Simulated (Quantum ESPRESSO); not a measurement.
A run of Quantum ESPRESSO 7.5 is set up as follows.

pw.in

```
&CONTROL
  calculation = 'relax'
  prefix = 'pwscf'
  outdir = './tmp'
  pseudo_dir = './pseudo'
  tprnfor = .true.
  tstress = .true.
  disk_io = 'low'
  nstep = 40
  forc_conv_thr = 0.0001
  etot_conv_thr = 1d-05
/
&SYSTEM
  ibrav = 0
  nat = 2
  ntyp = 2
  ecutwfc = 88
  nbnd = 15
  occupations = 'smearing'
  smearing = 'gaussian'
  degauss = 0.00073499
/
&ELECTRONS
  conv_thr = 4d-10
  electron_maxstep = 120
  mixing_beta = 0.5
/
&IONS
  ion_dynamics = 'bfgs'
/
ATOMIC_SPECIES
In   114.8180 In.upf
P     30.9738 P.upf
CELL_PARAMETERS angstrom
   0.0147030000    2.9406000000    2.9406000000
   2.9406000000    0.0147030000    2.9406000000
   2.9553030000    2.9553030000    0.0000000000
ATOMIC_POSITIONS crystal
In     0.0000000000    0.0000000000    0.0000000000
P      0.2500000000    0.2500000000    0.2500000000
K_POINTS automatic
8 8 8 0 0 0
```

Potentials or basis: PseudoDojo 0.4.1 SR PBEsol standard.

Run with:

```bash
$ OMP_NUM_THREADS=1 pw.x -in pw.in > pw.out
```

**Question.** Predict the band gap on the k mesh.

**Answer.** 0.52 eV, direct.

**Question.** Predict the energy gained by relaxing.

**Answer.** 0.2 meV/atom.

Final structure:
```
In P
1.0
     0.01470    2.94060    2.94060
     2.94060    0.01470    2.94060
     2.95530    2.95530    0.00000
In P
1 1
Direct
  0.00085 0.00085 0.99915
  0.24915 0.24915 0.25085
```

Caveat: spin-orbit coupling is left out, which moves the levels of the heavy elements. As with any semilocal functional, this PBEsol gap is likely too small.

Time and hardware: the PBEsol relaxation behind this (2 atoms in its input) needed 6.4 min of wall time on one thread of AMD EPYC 7R43 (Zen 3). The host was shared with other jobs.
